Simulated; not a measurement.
## Orbital character of the bands of CuH

```
CELL_PARAMETERS angstrom
2.86118 0.00000 0.00000
-1.43059 2.47785 0.00000
0.00000 0.00000 4.57396
ATOMIC_POSITIONS crystal
Cu 0.33333 0.66667 0.99761
Cu 0.66667 0.33333 0.49761
H 0.33333 0.66667 0.37839
H 0.66667 0.33333 0.87839
```

Atoms are numbered in the order listed.

The structure comes from a relaxation in the same program, started in the wurtzite type, and has space group P6_3mc. Whether it is a known phase or the ground state wasn't checked.

Theory: DFT, PBE, all-electron LAPW, scalar-relativistic.

Settings: a Γ-centred 12×12×7 k mesh, Fermi–Dirac smearing of 0.05 eV, basis error target 0.5 meV/atom, no spin polarisation.

Weights are projections on a minimal set of Löwdin-orthogonalised atomic shells, summed over atoms of an element; the rest lies outside that basis, and weights on diffuse cation s shells are inflated where empty shells are missing from it. Energies are in eV from the valence-band top.

Points: A (0.000, 0.000, 0.500), Γ (0.000, 0.000, 0.000).

```json
{"state": "A, -9.72 eV (×2)", "character": "Cu 4s 48 %, H 1s 46 %"}
{"state": "A, -3.73 eV (×2)", "character": "?"}
{"state": "A, -3.38 eV (×4)", "character": "Cu 3d 100 %"}
{"state": "A, -2.61 eV (×4)", "character": "Cu 3d 100 %"}
{"state": "Γ, -11.29 eV", "character": "?"}
{"state": "Γ, -7.63 eV", "character": "?"}
{"state": "Γ, -3.35 eV", "character": "Cu 3d 100 %"}
{"state": "Γ, -3.34 eV (×2)", "character": "Cu 3d 100 %"}
{"state": "Γ, -3.20 eV (×2)", "character": "Cu 3d 100 %"}
{"state": "Γ, -2.99 eV (×2)", "character": "Cu 3d 100 %"}
{"state": "Γ, -2.98 eV", "character": "?"}
{"state": "Γ, -2.44 eV (×2)", "character": "Cu 3d 100 %"}
```

Question: Give the missing entry: row "Γ, -2.98 eV", column "character".

Answer: Cu 3d 36 %, H 1s 34 %, Cu 4s 11 %.

Question: What belongs in the row "Γ, -7.63 eV", column "character"?

Answer: H 1s 54 %, Cu 3d 36 %, Cu 4s 9 %.

Question: What belongs in the row "A, -3.73 eV (×2)", column "character"?

Answer: Cu 3d 92 %, Cu 4s 7 %.

Question: Give the missing entry: row "Γ, -11.29 eV", column "character".

Answer: Cu 4s 60 %, H 1s 37 %.

The run behind this (4 atoms in its input) took 67 s on one thread (processor not recorded). The program was a development build.
